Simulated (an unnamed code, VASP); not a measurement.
**CsBr in VASP and in the unnamed code**

File INCAR:

```
SYSTEM = CsBr
PREC = Accurate
ENCUT = 600
EDIFF = 1E-6
ISMEAR = 1
SIGMA = 0.005
LREAL = .FALSE.
LASPH = .TRUE.
NELM = 100
ALGO = Fast
ISIF = 3
LWAVE = .FALSE.
LCHARG = .FALSE.
GGA = PE
IBRION = 2
NSW = 60
EDIFFG = -0.01
```

KPOINTS

```
Automatic mesh
0
G
  5 5 5
  0 0 0
```

Contents of POSCAR:

```
CsBr
1.0
    0.0000000000      3.5407950000      3.5407950000
    3.5407950000      0.0000000000      3.5407950000
    3.5407950000      3.5407950000      0.0000000000
Cs Br
1 1
Direct
    0.0000000000      0.0000000000      0.0000000000
    0.5000000000      0.5000000000      0.5000000000
```

Input for the unnamed code:

```yaml
crystal:
  lattice:
    - [0.0, 3.540795, 3.540795]
    - [3.540795, 0.0, 3.540795]
    - [3.540795, 3.540795, 0.0]
  atoms:
    - { symbol: Cs, position: [0.0, 0.0, 0.0] }
    - { symbol: Br, position: [0.5, 0.5, 0.5] }
  symmetry: { tolerance: 0.0003 }
kpoints:
  mp_grid: { grid: [5, 5, 5], shift: [0, 0, 0] }
magnetization:
  spin_polarized: false
scf:
  occupations: { method: methfessel_paxton, width: 0.005 }
  n_extra_bands: 2
  mixing: { preconditioner: local_kerker }
hamiltonian:
  pseudopotentials: { kind: paw }
  xc: pbe
basis:
  ecutwfc: 420
output:
  forces: true
  stress: true
  eigenvalues: true
relax:
  max_steps: 40
  cell: {}
```

The cell was built by a generator and needn't be a form met in nature.

Alike in both runs: task relaxation of cell and atoms; functional PBE; k mesh 5 × 5 × 5; occupations methfessel-paxton of order 1, width 0.005 eV; no spin polarisation.

|  | VASP | unnamed code |
| --- | --- | --- |
| version | VASP 6.6.1 | unnamed code |
| potentials or method | VASP PAW PBE potentials, release 64 (Cs_sv, Br) | PAW plane waves |
| plane-wave cutoff (eV) | 600 | 420 |
| valence electrons in the cell | 16 | 16 |

|  | VASP | unnamed code | unnamed code less VASP |
| --- | --- | --- | --- |
| gap on the k mesh at the Fermi level, each at its own relaxed structure (eV) | 4.26 | 4.28 | +0.016 |
| relaxed volume (Å³/atom) | 50.51 | 50.37 | -0.143 |
| relaxed cell length with the largest relative difference (Å) | 5.228 | 5.223 | -0.0049 |
| energy change over the relaxation (meV/atom) | -32 | -31 | +1.3 |

Caveats: spin-orbit coupling is left out, which moves the levels of the heavy elements. Expect the measured gap to be larger: semilocal functionals such as PBE lack the derivative discontinuity.

Time and hardware:

- unnamed code: 3 s of wall time on 1 thread of an Intel Xeon Platinum 8559C (Emerald Rapids), started by `dft run input.yaml --threads 1 --pin off --max-ram 2560MiB --backend cpu --events-out ev --progress --plain --runs-dir out`.

Each run was timed once on a host shared with other jobs, which can slow it. The unnamed code's time covers its whole relaxation, of 5 steps. The unnamed code was a development build. These times show the scale of the cost.
